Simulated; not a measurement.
## How far is this SiSn5 from the hull?

These are results of DFT PBE, scalar-relativistic, plane waves, PAW, not measurements. All cells share a 420 eV cutoff and Γ-centred k meshes spaced at most about 0.3 Å⁻¹ (about 0.25 or finer for metals, 2π included). No spin polarisation.

Formation energies are uncorrected and refer to the elements' standard structures at the same level. The references include grey tin.

Temperature and zero-point effects are left out.

The only competitors are the elements: no database compound of this system was among the rivals.

The candidate was reached from: Mg5Cd type (P-6m2).

```
Si Sn
1.0
     3.36710    0.00000    0.00000
    -1.68355    2.91600    0.00000
     0.00000    0.00000   15.84288
Si Sn
1 5
Direct
  0.00000 0.00000 0.00000
  0.66667 0.33333 0.85701
  0.00000 0.00000 0.67611
  0.66667 0.33333 0.50000
  0.00000 0.00000 0.32389
  0.66667 0.33333 0.14299
```

Problem. Where does it stand against these competitors?

Solution. Not stable. Its formation energy is 0.220 eV/atom. The lowest competing mixture at this composition is this:

```csv
phase,space group,source,share of atoms,ΔE_f (eV/atom)
Si,-,element,0.1667,-0.0007
Sn,-,element,0.8333,0.000
```

The lowest database cell of Si (-0.0007) lies slightly below the reference, hence the non-zero entry.

The mixture lies at 0.000 eV/atom, and the candidate lies 0.22 eV/atom above it. The candidate matches no cell in the subsets of the Crystallography Open Database and the Materials Project at hand. The margin is far too high for a likely synthesis.
